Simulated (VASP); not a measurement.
# GaAs, elastic tensor: which settings are enough?

GaAs, F-43m (no. 216), 2 atoms in the cell. R2SCAN, elastic tensor by finite differences; PAW potentials As, Ga_d (PBE set). VASP 6.6.1.

Wanted: bulk modulus within 1.5 %; shear modulus within 3 %.

Geometry: relaxed with this functional.

POSCAR:
```
GaAs
1.0
    0.0000000000      2.8347036949      2.8347036949
    2.8347036949      0.0000000000      2.8347036949
    2.8347036949      2.8347036949      0.0000000000
As Ga
1 1
Direct
    0.7500000000      0.7500000000      0.7500000000
    0.0000000000      0.0000000000      0.0000000000
```

The series start from Plane-wave cutoff (eV): 430; k mesh: 7x7x7; SCF threshold (eV): 1e-7; Precision mode: Accurate; Displacements: NFREE 2, POTIM 0.015; Projectors in real space: False. Each series keeps the choices made before it, and each single choice may use up half of a tolerance.

## Plane-wave cutoff (eV)

| Plane-wave cutoff (eV) | Bulk modulus (GPa) | Shear modulus (GPa) | Time (s) |
|---|---|---|---|
| 280 | 80.32 | 51.63 | 459 |
| 330 | 71.22 | 45.54 | 498 |
| 370 | 73.09 | 48.41 | 761 |
| 430 | 74.37 | 49.22 | 732 |
| 510 | 72.3 | 48.16 | 864 |
| 630 (reference) | 72.23 | 47.33 | 1432 |

Chosen: 630; the next looser run is off by more than half of the tolerance, so convergence isn't shown beyond this value.

## k mesh

| k mesh | Bulk modulus (GPa) | Shear modulus (GPa) | Time (s) |
|---|---|---|---|
| 4x4x4 | 73.73 | 47.34 | 546 |
| 5x5x5 | 72.97 | 47.4 | 716 |
| 6x6x6 | 72.58 | 47.4 | 1060 |
| 7x7x7 | 72.23 | 47.33 | 1432 |
| 9x9x9 (reference) | 72.01 | 47.25 | 2555 |

Chosen: 7x7x7, the loosest value from which every tighter one stays within half of the tolerance.

A joint check of all choices isn't shown.

## The input

INCAR:
```
PREC = Accurate ; ENCUT = 630
EDIFF = 1E-7 ; ISMEAR = 0
SIGMA = 0.02 ; LREAL = F
LASPH = T ; ALGO = Normal
NELM = 120 ; LWAVE = F
LCHARG = F ; METAGGA = R2SCAN
LMIXTAU = T ; IBRION = 6
NFREE = 2 ; POTIM = 0.015
NSW = 1 ; ISIF = 3
KPAR = 2
```

KPOINTS:
```
Automatic mesh
0
Gamma
  7 7 7
  0 0 0
```

Commands:
```
cat potpaw_PBE.64/As/POTCAR potpaw_PBE.64/Ga_d/POTCAR > POTCAR
mpirun -np 2 vasp_std > vasp.out
```

Limits: the cell was relaxed beforehand at a higher cutoff and on a dense mesh; whether these settings would do for relaxing it wasn't tried.

The chosen input took VASP 6.6.1 1432 s on 2 cores (AMD EPYC 9R45 (Zen 5)), a shared host.

## An input that fails: band parallelism (NCORE) with strains that lower the symmetry

VASP's message: VASP internal routines have requested a change of the k-point set. Unfortunately, this is only possible if NPAR=number of nodes. Please remove the tag NPAR from the INCAR file and restart the ….

Changes against the starting input:
```
- KPAR = 2
+ KPAR = 1
+ NCORE = 2
```
